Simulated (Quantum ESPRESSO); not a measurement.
**LiF (Griceite): modes at Γ and the response to a field**

Aim: the zone-centre modes of LiF (Griceite).

Main program and level: Quantum ESPRESSO 7.5; DFT PBE, scalar-relativistic, plane waves, GBRV ultrasoft pseudopotentials.

**1. The structure**

Symmetry: Fm-3m, No. 225, cubic system. The conventional cell has a = 4.028 Å, b = 4.028 Å, c = 4.028 Å, α = 90.00°, β = 90.00°, γ = 90.00°. Nearest to Li lie 6 F at 2.01 Å. F has 6 Li at 2.01 Å nearest. Farther neighbours and most contacts between anions are not listed.

**2. A first look**

A cheap run with smearing and empty bands tells whether the crystal has a gap, which decides between fixed occupations and smearing later on.

Contents of probe.in:

```
&CONTROL
  calculation = 'scf'
  prefix      = 'x'
  outdir      = './tmp'
  pseudo_dir  = './pseudo'
  tprnfor     = .true.
  tstress     = .true.
  verbosity   = 'high'
/
&SYSTEM
  ibrav       = 0
  nat         = 2
  ntyp        = 2
  ecutwfc     = 55.0
  ecutrho     = 440.0
  occupations = 'smearing'
  smearing    = 'gaussian'
  degauss     = 0.01
/
&ELECTRONS
  conv_thr         = 1.0d-07
  mixing_beta      = 0.7
  electron_maxstep = 100
/
ATOMIC_SPECIES
 Li      6.9400  Li.upf
 F      18.9984  F.upf
CELL_PARAMETERS angstrom
    -2.014000000    0.000000000    2.014000000
     0.000000000    2.014000000    2.014000000
    -2.014000000    2.014000000    0.000000000
ATOMIC_POSITIONS crystal
 Li     0.000000000   0.000000000   0.000000000
 F      0.500000000   0.500000000   0.500000000
K_POINTS automatic
 8 8 8 0 0 0
```

On the command line:

```bash
> OMP_NUM_THREADS=1 mpirun -n 4 pw.x -nk 4 -in probe.in > probe.out
```

Log:

```text
[banners, grids, parts of the stress and lines that vanish by symmetry left out]
Program PWSCF v.7.5
     Message from routine setup:
     using ibrav=0 with symmetry is DISCOURAGED, use correct ibrav instead
[...]
kinetic-energy cutoff     =      55.0000  Ry
     charge density cutoff     =     440.0000  Ry
     scf convergence threshold =      1.0E-07
[...]
Exchange-correlation=  SLA  PW   PBX  PBC
                           (   1   4   3   4   0   0   0)
[...]
48 Sym. Ops., with inversion, found
[...]
(     0          1          0      )
                  (     0          0          1      )
[...]
(  0.0000000  1.0000000  0.0000000 )
                  ( -0.0000000 -0.0000000  1.0000000 )
[...]
(     1          0         -1      )
                  (     0          0         -1      )
[...]
( -0.0000000 -1.0000000 -0.0000000 )
[...]
(     0          1         -1      )
                  (     0          1          0      )
[...]
( -1.0000000  0.0000000  0.0000000 )
                  (  0.0000000  1.0000000 -0.0000000 )
[...]
number of k points=    29  Gaussian smearing, width (Ry)=  0.0100
[...]
End of self-consistent calculation
[...]
the Fermi energy is     9.2915 ev
!    total energy              =     -63.36488986 Ry
[...]
convergence has been achieved in   6 iterations
[...]
atom    1 type  1   force =    -0.00000000   -0.00000000    0.00000000
     atom    2 type  2   force =     0.00000000    0.00000000   -0.00000000
[...]
Total force =     0.000000     Total SCF correction =     0.000000
[...]
total   stress  (Ry/bohr**3)                   (kbar)     P=       21.64
[...]
XML data file, charge density, pseudopotentials, collected wavefunctions

   JOB DONE.
```

It took 1.4 s on 4 MPI ranks of Arm Neoverse V2, shared host; 5.1 s of CPU time.

Read from the output:

```yaml
volume_per_atom: 8.169 Å³
pressure: 2.164 GPa
gap_on_the_k_mesh: 9.066 eV
```

A gap of 9.1 eV opens on this mesh, so the crystal is taken as an insulator; the start stands at 2.2 GPa.

**3. Relaxing the cell and atoms**

The relaxation runs at a cutoff a fifth above that of the response, since stress converges more slowly with the basis than frequencies do. Forces and stress are brought to rest with tight thresholds.

Contents of relax.in:

```
&CONTROL
  calculation   = 'vc-relax'
  prefix        = 'x'
  outdir        = './tmp'
  pseudo_dir    = './pseudo'
  tprnfor       = .true.
  tstress       = .true.
  forc_conv_thr = 2.0d-05
  etot_conv_thr = 1.0d-07
  nstep         = 40
/
&SYSTEM
  ibrav       = 0
  nat         = 2
  ntyp        = 2
  ecutwfc     = 66
  ecutrho     = 528.0
  occupations = 'fixed'
  nbnd        = 7
/
&ELECTRONS
  conv_thr         = 1.0d-11
  mixing_beta      = 0.7
  electron_maxstep = 100
/
&IONS
/
&CELL
  press_conv_thr = 0.2
/
ATOMIC_SPECIES
 Li      6.9400  Li.upf
 F      18.9984  F.upf
CELL_PARAMETERS angstrom
    -2.014000000    0.000000000    2.014000000
     0.000000000    2.014000000    2.014000000
    -2.014000000    2.014000000    0.000000000
ATOMIC_POSITIONS crystal
 Li     0.000000000   0.000000000   0.000000000
 F      0.500000000   0.500000000   0.500000000
K_POINTS automatic
 10 10 10 0 0 0
```

On the command line:

```bash
> OMP_NUM_THREADS=1 mpirun -n 4 pw.x -nk 4 -in relax.in > relax.out
```

Log:

```text
[banners, grids, parts of the stress and lines that vanish by symmetry left out]
[banner, memory and clock lines left out]
Program PWSCF v.7.5

[...]
kinetic-energy cutoff     =      66.0000  Ry
     charge density cutoff     =     528.0000  Ry
     scf convergence threshold =      1.0E-11
[...]
energy convergence thresh.=      1.0E-07
     force convergence thresh. =      2.0E-05
     press convergence thresh. =      2.0E-01
     Exchange-correlation=  SLA  PW   PBX  PBC
                           (   1   4   3   4   0   0   0)
[...]
48 Sym. Ops., with inversion, found
[...]
number of k points=    47
[...]
End of self-consistent calculation
[...]
highest occupied, lowest unoccupied level (ev):     0.8684    9.9343
!    total energy              =     -63.36490718 Ry
[...]
convergence has been achieved in  10 iterations
[...]
atom    1 type  1   force =     0.00000000    0.00000000    0.00000000
     atom    2 type  2   force =     0.00000000    0.00000000    0.00000000
     Total force =     0.000000     Total SCF correction =     0.000000
[...]
total   stress  (Ry/bohr**3)                   (kbar)     P=       20.07
[...]
number of bfgs steps    =   0
[...]
CELL_PARAMETERS (angstrom)
[...]
ATOMIC_POSITIONS (crystal)
Li               0.0000000000        0.0000000000        0.0000000000
F                0.5000000000        0.5000000000        0.5000000000
[...]
New effective cutoffs (rho, wfc):  522.45   65.54
[...]
End of self-consistent calculation
[...]
highest occupied, lowest unoccupied level (ev):     0.7878    9.7638
!    total energy              =     -63.36503235 Ry
[...]
convergence has been achieved in   5 iterations
[...]
atom    1 type  1   force =     0.00000000    0.00000000    0.00000000
     atom    2 type  2   force =    -0.00000000   -0.00000000   -0.00000000
     Total force =     0.000000     Total SCF correction =     0.000000
[...]
total   stress  (Ry/bohr**3)                   (kbar)     P=       12.53
[...]
number of bfgs steps    =   1
[...]
CELL_PARAMETERS (angstrom)
[...]
ATOMIC_POSITIONS (crystal)
Li               0.0000000000        0.0000000000        0.0000000000
F                0.5000000000        0.5000000000        0.5000000000
[...]
New effective cutoffs (rho, wfc):  518.56   65.05
[...]
End of self-consistent calculation
[...]
highest occupied, lowest unoccupied level (ev):     0.7006    9.5795
!    total energy              =     -63.36510515 Ry
[...]
convergence has been achieved in   7 iterations
[...]
atom    1 type  1   force =     0.00000000    0.00000000   -0.00000000
     atom    2 type  2   force =     0.00000000    0.00000000    0.00000000
     Total force =     0.000000     Total SCF correction =     0.000000
[...]
total   stress  (Ry/bohr**3)                   (kbar)     P=        4.62
[...]
number of bfgs steps    =   2
[...]
CELL_PARAMETERS (angstrom)
[...]
ATOMIC_POSITIONS (crystal)
[...]
New effective cutoffs (rho, wfc):  516.28   64.76
[...]
End of self-consistent calculation
[...]
highest occupied, lowest unoccupied level (ev):     0.6498    9.4720
!    total energy              =     -63.36511713 Ry
[...]
convergence has been achieved in   7 iterations
[...]
atom    1 type  1   force =     0.00000000    0.00000000   -0.00000000
     atom    2 type  2   force =    -0.00000000   -0.00000000    0.00000000
     Total force =     0.000000     Total SCF correction =     0.000000
[...]
total   stress  (Ry/bohr**3)                   (kbar)     P=        0.13
[...]
number of bfgs steps    =   3
[...]
CELL_PARAMETERS (angstrom)
[...]
ATOMIC_POSITIONS (crystal)
[...]
New effective cutoffs (rho, wfc):  516.22   64.75
[...]
End of self-consistent calculation
[...]
highest occupied, lowest unoccupied level (ev):     0.6484    9.4690
!    total energy              =     -63.36511714 Ry
[...]
convergence has been achieved in   4 iterations
[...]
atom    1 type  1   force =     0.00000000    0.00000000   -0.00000000
     atom    2 type  2   force =     0.00000000   -0.00000000    0.00000000
     Total force =     0.000000     Total SCF correction =     0.000000
[...]
total   stress  (Ry/bohr**3)                   (kbar)     P=        0.00
[...]
bfgs converged in   5 scf cycles and   4 bfgs steps
[...]
End of BFGS Geometry Optimization
     Final enthalpy           =     -63.3651171405 Ry
     File ./tmp/x.bfgs deleted, as requested
[...]
CELL_PARAMETERS (angstrom)
[...]
ATOMIC_POSITIONS (crystal)
Li              -0.0000000000        0.0000000000        0.0000000000
F                0.5000000000        0.5000000000        0.5000000000
[...]
Final scf calculation at the relaxed structure.
[...]
kinetic-energy cutoff     =      66.0000  Ry
     charge density cutoff     =     528.0000  Ry
     scf convergence threshold =      1.0E-13
[...]
press convergence thresh. =      2.0E-01
     Exchange-correlation=  SLA  PW   PBX  PBC
                           (   1   4   3   4   0   0   0)
[...]
48 Sym. Ops., with inversion, found
[...]
number of k points=    47
[...]
c_bands:  1 eigenvalues not converged
[...]
End of self-consistent calculation
[...]
highest occupied, lowest unoccupied level (ev):     0.6484    9.4689
!    total energy              =     -63.36511832 Ry
[...]
convergence has been achieved in  12 iterations
[...]
atom    1 type  1   force =     0.00000000    0.00000000    0.00000000
     atom    2 type  2   force =    -0.00000000   -0.00000000    0.00000000
     Total force =     0.000000     Total SCF correction =     0.000000
[...]
total   stress  (Ry/bohr**3)                   (kbar)     P=       -0.03
[...]
XML data file, charge density, pseudopotentials, collected wavefunctions
```

Run time: 8.6 s. Hardware: 4 MPI ranks; 34 s of CPU time.

Step by step:

```
step  energy less that of the first step (eV)  largest force (eV/Å)  pressure (GPa)  volume (Å³)
   1                                   0.0000                0.0000            2.01        16.34
   2                                  -0.0017                0.0000            1.25        16.51
   3                                  -0.0027                0.0000            0.46        16.69
   4                                  -0.0029                0.0000            0.01        16.80
   5                                  -0.0029                0.0000            0.00        16.81
   6                                  -0.0029                0.0000            0.00        16.81
```

```
conventional cell, symmetrised  before  after  change
                         a (Å)   4.028  4.066  +0.9 %
                         b (Å)   4.028  4.066  +0.9 %
                         c (Å)   4.028  4.066  +0.9 %
              volume (Å³/atom)    8.17   8.40  +2.9 %
```

Final coordinates:

```
CELL_PARAMETERS angstrom
-2.03303 0.00000 2.03303
0.00000 2.03303 2.03303
-2.03303 2.03303 0.00000
ATOMIC_POSITIONS crystal
Li 0.00000 0.00000 0.00000
F 0.50000 0.50000 0.50000
```

The last row of the table of steps is pw.x's closing run on a basis chosen anew for the final cell, so its energy can jump.

Read from the output:

```yaml
volume_per_atom: 8.403 Å³
pressure: -0.003000 GPa
gap_on_the_k_mesh: 8.820 eV
```

The volume changes by +2.9 % from the cell with which this run began.

**4. Self-consistent run for the response**

The response is built on this ground state, so it is converged far tighter than an energy would need. With a gap, occupations are fixed, which also allows the response to an electric field.

Contents of scf.in:

```
&CONTROL
  calculation = 'scf'
  prefix      = 'x'
  outdir      = './tmp'
  pseudo_dir  = './pseudo'
  tprnfor     = .true.
  tstress     = .true.
/
&SYSTEM
  ibrav       = 0
  nat         = 2
  ntyp        = 2
  ecutwfc     = 55.0
  ecutrho     = 440.0
  occupations = 'fixed'
  nbnd        = 7
/
&ELECTRONS
  conv_thr         = 1.0d-12
  mixing_beta      = 0.7
  electron_maxstep = 100
/
ATOMIC_SPECIES
 Li      6.9400  Li.upf
 F      18.9984  F.upf
CELL_PARAMETERS angstrom
    -2.033025704    0.000000000    2.033025704
     0.000000000    2.033025704    2.033025704
    -2.033025704    2.033025704    0.000000000
ATOMIC_POSITIONS crystal
 Li     0.000000000   0.000000000   0.000000000
 F      0.500000000   0.500000000   0.500000000
K_POINTS automatic
 12 12 12 0 0 0
```

On the command line:

```bash
> OMP_NUM_THREADS=1 mpirun -n 4 pw.x -nk 4 -in scf.in > scf.out
```

Log:

```text
[banners, grids, parts of the stress and lines that vanish by symmetry left out]
[banner, memory and clock lines left out]
Program PWSCF v.7.5

[...]
kinetic-energy cutoff     =      55.0000  Ry
     charge density cutoff     =     440.0000  Ry
     scf convergence threshold =      1.0E-12
[...]
Exchange-correlation=  SLA  PW   PBX  PBC
                           (   1   4   3   4   0   0   0)
[...]
48 Sym. Ops., with inversion, found
[...]
number of k points=    72
[...]
End of self-consistent calculation
[...]
highest occupied, lowest unoccupied level (ev):     0.6484    9.4690
!    total energy              =     -63.36510165 Ry
[...]
convergence has been achieved in  11 iterations
[...]
atom    1 type  1   force =    -0.00000000    0.00000000   -0.00000000
     atom    2 type  2   force =     0.00000000    0.00000000    0.00000000
     Total force =     0.000000     Total SCF correction =     0.000000
[...]
total   stress  (Ry/bohr**3)                   (kbar)     P=       -0.11
[...]
XML data file, charge density, pseudopotentials, collected wavefunctions
```

It took 2.3 s on 4 MPI ranks; 9 s of CPU time.

Numbers from this step:

* pressure: -0.01100 GPa
* gap on the k-mesh: 8.821 eV

The cell stands at -0.011 GPa, close enough for phonons.

(Continued in part 2 of 5.)

[Host names and launcher messages were left out of these logs when they were recorded.]

[Logs are printed without paths, hosts, clocks, repeated set-up lines and the standing remarks that a program may print on its own settings, such as how far it seeks lower states.]

[Hosts, paths, dates, database ids (printed as entryN), source tags and the programs' standing remarks are cut or masked in the printed files.]
